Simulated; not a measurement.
**Notes on Mg2Ge**

```
CELL_PARAMETERS angstrom
0.00000 3.23756 3.23756
3.23756 0.00000 3.23756
3.23756 3.23756 0.00000
ATOMIC_POSITIONS crystal
Ge 0.00000 0.00000 0.00000
Mg 0.25000 0.25000 0.25000
Mg 0.75000 0.75000 0.75000
```

Level: r2SCAN, no spin polarisation; 500 eV; 7×7×7 Γ-centred mesh; tetrahedron occupations; fixed geometry.

**Formation energy.** -0.34 eV an atom against the elements' usual phases (free molecules for gases, crystals otherwise, with no correction for O₂ or N₂), so it is bound against them; other compounds may still compete. Relaxing would lower it.
**Charges.** Bader charges in e: Mg +1.54, Ge -3.09. In the mean Mg gives up most and Ge takes most.
**Contacts.** Ge–Mg at 2.80 Å: least valence density 0.15 e/Å³ and ELF 0.15 there, a closed-shell (ionic or weak) contact. Mg–Mg at 3.24 Å: least valence density 0.09 e/Å³ and ELF 0.36 there. Both are smooth PAW fields, read partly inside the augmentation spheres.
**Stress.** The pressure is -2.6 GPa (compression positive), so with the atoms held at these fractions the cell would first shrink.
**Electronic structure.** The gap is 0.47 eV, indirect (the least direct gap found is 1.37 eV). A semilocal functional usually gives too small a gap.

Origin: a known structure type with other elements, at an estimated volume, so it need not be a known compound. Caveats: empty levels are not fully converged; forces and stress under tetrahedra may miss the slope of the energy.

The run behind this (3 atoms in its input) needed 17 s on one thread (processor not recorded). The program was a development build.
